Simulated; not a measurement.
The system is NiF2.

```
CELL_PARAMETERS angstrom
2.54358 -1.55926 0.00000
2.54358 1.55926 0.00000
-0.00501 0.00000 7.17396
ATOMIC_POSITIONS crystal
Ni 0.00000 0.00000 0.00000
Ni 0.00000 0.00000 0.50000
F 0.68790 0.68790 0.14445
F 0.68790 0.68790 0.64445
F 0.31210 0.31210 0.35555
F 0.31210 0.31210 0.85555
```

The cell comes from a database or a generator and needn't be the stable form of this composition.

The cell isn't the ideal one: another cell of the same crystal, with 6 atoms.

Program: an electronic-structure code. Alike in all runs: task single point; potentials or basis built-in PAW; cell another cell of the same crystal, with 6 atoms; k mesh 7 × 7 × 3; smearing gaussian 0.05 eV.

Task: Order these runs on this cell by their pressure, lowest first.
A. level r2SCAN+U; spin collinear, antiferromagnetic start; U Ni d U = 7 eV; cutoff (eV) 500
B. level PBE+U; spin collinear, antiferromagnetic start; U Ni d U = 7 eV; cutoff (eV) 420
C. level r2SCAN+U; spin collinear, ferrimagnetic start; U Ni d U = 2 eV; cutoff (eV) 500

Result: C (11.9 GPa), A (14.8 GPa), B (21.3 GPa).

Caveats: the magnetic or orbital state may not be the lowest; the PAW data sets come from PBE, with cores solved anew for the run's functional, which leaves a small shift of forces and pressure (some runs).

Wall times with 6 atoms in the input: PBE+U single point, 51 s; r2SCAN+U single point (2 runs), 63 s to 1.8 min each. They ran on 2 threads of Intel Xeon at 2.7 GHz. The times give a sense of scale, and aren't a controlled comparison. The hosts were shared with other jobs. The program was a development build.
